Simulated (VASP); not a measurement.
# Fe: surface energy

Fe, slab, 12 atoms in the cell. PBE; PAW potentials Fe (PBE set).

Crystal: Fe, Im-3m; Vacuum (Å): 12; k-point spacing in the plane (1/Å): 0.25; Face: (1 0 0); Atomic planes: 12; Free planes on each face: all; Starting cell: bulk cell relaxed first with the same functional.

## Input

INCAR.step1:
```
SYSTEM = Fe
ALGO = Normal
EDIFF = 1E-7
ENCUT = 400
GGA = PE
ISMEAR = 1
ISPIN = 2
KPAR = 8
LASPH = .TRUE.
LCHARG = .FALSE.
LMAXMIX = 4
LORBIT = 11
LREAL = .FALSE.
LWAVE = .FALSE.
MAGMOM = 3
NELM = 120
PREC = Accurate
SIGMA = 0.1
```

INCAR.step2, as INCAR.step1 but for:
```
- MAGMOM = 3
+ MAGMOM = 3 3 3 3 3 3 3 3 3 3 3 3
```

INCAR.step3, as INCAR.step2 but for:
```
+ DIPOL = 0.5 0.5 0.5
+ EDIFFG = -0.005
+ IBRION = 2
+ IDIPOL = 3
+ ISIF = 2
+ LDIPOL = .TRUE.
+ LVACPOTAV = .TRUE.
+ LVHAR = .TRUE.
+ NSW = 80
```

KPOINTS.step1:
```
Automatic mesh
0
Gamma
  9 9 38
  0 0 0
```

KPOINTS.step2:
```
Automatic mesh
0
Gamma
  9 9 1
  0 0 0
```

POSCAR.step1:
```
Fe
1.0
    2.8266638085      0.0000000000      0.0000000000
    0.0000000000      2.8266638085      0.0000000000
    1.4133319043      1.4133319043      1.4133319043
Fe
1
Direct
    0.0000000000      0.0000000000      0.0000000000
```

POSCAR.step2:
```
Fe
1.0
    2.8266638085      0.0000000000      0.0000000000
    0.0000000000      2.8266638085      0.0000000000
    0.0000000000      0.0000000000     27.5466509459
Fe
12
Direct
    0.2500000000      0.2500000000      0.2178123218
    0.7500000000      0.7500000000      0.2691191724
    0.2500000000      0.2500000000      0.3204260229
    0.7500000000      0.7500000000      0.3717328735
    0.2500000000      0.2500000000      0.4230397242
    0.7500000000      0.7500000000      0.4743465747
    0.2500000000      0.2500000000      0.5256534253
    0.7500000000      0.7500000000      0.5769602758
    0.2500000000      0.2500000000      0.6282671265
    0.7500000000      0.7500000000      0.6795739771
    0.2500000000      0.2500000000      0.7308808276
    0.7500000000      0.7500000000      0.7821876782
```

Commands (each step's output is kept before the next begins):
```
cat potpaw_PBE.64/Fe/POTCAR > POTCAR
cp INCAR.step1 INCAR
cp KPOINTS.step1 KPOINTS
cp POSCAR.step1 POSCAR
mpirun -np 8 vasp_std > vasp.out
rm WAVECAR CHG
cp INCAR.step2 INCAR
cp KPOINTS.step2 KPOINTS
cp POSCAR.step2 POSCAR
mpirun -np 8 vasp_std > vasp.out
rm WAVECAR CHG
cp INCAR.step3 INCAR
mpirun -np 8 vasp_std > vasp.out
```

## Result

- Surface energy (J/m²): 2.54
- Surface energy, atoms not relaxed (J/m²): 2.56
- Work function, upper and lower face (eV): 3.88, 3.88

Work function: 3.88 eV on both faces.

Spacings from the top against the bulk: -1.2 %, +3.5 %, +0.8 %.

VASP 6.6.1 took 3625 s on 8 cores (AMD EPYC 7R43 (Zen 3)), a shared host.
